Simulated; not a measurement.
All numbers below come from DFT PBE, scalar-relativistic, plane waves, PAW. All cells share a 420 eV cutoff and Γ-centred k meshes spaced at most about 0.3 Å⁻¹ (about 0.25 or finer for metals, 2π included). Spin is collinear.

Each guess is relaxed in cell and atoms at zero pressure, on a coarse mesh first where it starts far from rest and then on a converged one. The steps can't lower the symmetry of the start, but it can rise. Energies are static (0 K, no zero-point motion).

Two unrelaxed guesses for CdO5:

A.

```yaml
crystal:
  lattice:
    - [2.77315, 0.00000, 0.00000]
    - [-1.38657, 2.40162, 0.00000]
    - [0.00000, 0.00000, 13.87651]
  atoms:
    - { symbol: Cd, position: [0.00000, 0.00000, 0.00000] }
    - { symbol: O, position: [0.66667, 0.33333, 0.16976] }
    - { symbol: O, position: [0.00000, 0.00000, 0.33337] }
    - { symbol: O, position: [0.66667, 0.33333, 0.50000] }
    - { symbol: O, position: [0.00000, 0.00000, 0.66663] }
    - { symbol: O, position: [0.66667, 0.33333, 0.83024] }
```

B.

```yaml
crystal:
  lattice:
    - [4.74481, 0.00000, 0.00000]
    - [-2.37241, 4.10913, 0.00000]
    - [0.00000, 0.00000, 4.33168]
  atoms:
    - { symbol: Cd, position: [0.00000, 0.00000, 0.50000] }
    - { symbol: O, position: [0.00000, 0.66789, 0.00000] }
    - { symbol: O, position: [0.33333, 0.66667, 0.50000] }
    - { symbol: O, position: [0.66789, 0.00000, 0.00000] }
    - { symbol: O, position: [0.66667, 0.33333, 0.50000] }
    - { symbol: O, position: [0.33211, 0.33211, 0.00000] }
```

Question: Where do they end, and which end is lower?

Answer: B ends lower, by 45 meV/atom. A: P-6m2 at 15.4 Å³/atom → P-6m2 at 16.3 Å³/atom; B: P-62m at 14.1 Å³/atom → P-62m at 11.1 Å³/atom. Counting O atoms around Cd (those within 1.25 times the shortest such distance or 1.15 times the sum of covalent radii; the shortest distance is added where it is long for a bond), the end of A has Cd 6 and the end of B has Cd 12 from 2.5 Å. End of A. Conventional cell: a = 3.443 Å, c = 9.545 Å. Cd is surrounded by 6 O at 2.27 Å; around O on a site of symmetry 3m lie 1 O at 2.19 Å and 3 Cd at 2.27 Å; O on a second site of symmetry 3m is surrounded by 4 O at 2.20–2.27 Å (long contacts); 1 more site not described. End of B. Conventional cell: a = 4.337 Å, c = 4.107 Å. Cd is surrounded by 12 O at 2.50 Å; O on a site of symmetry m2m is surrounded by 10 O at 2.48–2.52 Å and 2 Cd at 2.50 Å; O on a site of symmetry -6 is surrounded by 9 O at 2.50–2.52 Å and 3 Cd at 2.50 Å.

Ends held by symmetry can be saddle points. Neither end is the lowest form computed: that has space group P6/mmm (No. 191) and lies 0.70 eV/atom below the better end. Even the lowest of the cells shown lies +1.22 eV/atom against the elements. Weakly bound directions are ill-defined at this level, which has no dispersion term (P-6m2), and this can change margins and order among such cells. The magnetic state reached may not be the lowest. Some structure types and database cells were kept out of the candidates from the start, so a known form may be missing.
